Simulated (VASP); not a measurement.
**W2Se: single point with r2SCAN**

Crystal: W2Se.

```
W Se
1.0
     0.00000    3.46044    3.46044
     3.46044    0.00000    3.46044
     3.46044    3.46044    0.00000
W Se
2 1
Direct
  0.25000 0.25000 0.25000
  0.75000 0.75000 0.75000
  0.00000 0.00000 0.00000
```

The cell was built by a generator and needn't be a form met in nature.

- Program: VASP 6.6.1
- Task: single point
- Functional: r2SCAN
- Potentials or basis: VASP PAW PBE potentials, release 64 (W_sv, Se)
- Cutoff: 520 eV
- k mesh: 5 × 5 × 5
- Occupations: fermi-dirac, width 0.0338 eV
- Spin: no spin polarisation
- Dipole correction: no
- Further INCAR settings: ALGO = Normal; EDIFF = 1e-06; NBANDS = 24

* Pressure: -31.4 GPa
* Band gap on the k mesh: none (metal or under the smearing width)

Levels at points of the mesh, in eV from the Fermi level:
| k point | band 13 | band 14 | band 15 | band 16 | band 17 | band 18 | band 19 | band 20 | band 21 | band 22 |
| --- | --- | --- | --- | --- | --- | --- | --- | --- | --- | --- |
| (0.00, 0.00, 0.00) | -3.01 | -2.31 | -2.31 | 0.98 | 0.98 | 0.98 | 1.79 | 1.79 | 1.79 | 1.95 |

Run time: 86 s on 1 thread of Intel(R) Xeon(R) Platinum 8559C (Emerald Rapids), with other jobs on the host, peak memory 0.21 GiB.

Caveat: the pressure on the cell as given is tens of GPa; the PAW data sets were made with another functional, which shifts forces and pressure a little. The run has no spin-orbit coupling, so splittings on W are missing.
